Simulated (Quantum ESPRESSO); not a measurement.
RbSi:

```
Rb Si
1.0
     3.78672    0.00000    0.00000
     0.00000    3.78672    0.00000
     0.00000    0.00000    4.02082
Rb Si
1 1
Direct
  0.50000 0.50000 0.50000
  0.00000 0.00000 0.00000
```

The cell was built by a generator and needn't be a form met in nature.

```yaml
Program: Quantum ESPRESSO 7.5
Task: relaxation of cell and atoms
Functional: PBE
Dispersion: D3(BJ)
Potentials_or_basis: GBRV 1.5 PBE
Cutoff: 612 eV
Density_cutoff: 4898 eV
k_mesh: 7 × 7 × 7
Occupations: fermi-dirac, width 0.1 eV
Spin: no spin polarisation
```

At the start: pressure 2.6 GPa; volume 28.83 Å³/atom.

Problem. Where does the relaxation end?

Solution. Over 4 steps the energy falls by 25.0 meV/atom and the volume is 32.19 Å³/atom (+11.7 %); space group P4/mmm (No. 123, to 0.05 Å).

Step by step:
| step | energy change (eV) | largest force (eV/Å) | pressure (GPa) | volume (Å³) |
| --- | --- | --- | --- | --- |
| 1 | 0.0000 | 0.0000 | 2.59 | 57.66 |
| 2 | -0.0089 | 0.0000 | 2.31 | 58.23 |
| 3 | -0.0496 | 0.0000 | 0.21 | 63.73 |
| 4 | -0.0501 | 0.0000 | 0.02 | 64.39 |

Final structure:
```xyz
2
Lattice="3.9234 0.0000 0.0000 0.0000 3.9234 0.0000 0.0000 0.0000 4.1828" Properties=species:S:1:pos:R:3 pbc="T T T"
Rb    1.9617    1.9617    2.0914
Si    0.0000    0.0000    0.0000
```

Caveat: pairwise dispersion overbinds metals, which lowers pressure and volume.

Cost: the PBE+D3(BJ) cell relaxation behind this (2 atoms in its input) took 60 s on one thread of Intel Xeon 6975P-C (Granite Rapids). The host was shared with other jobs, which can slow a run.
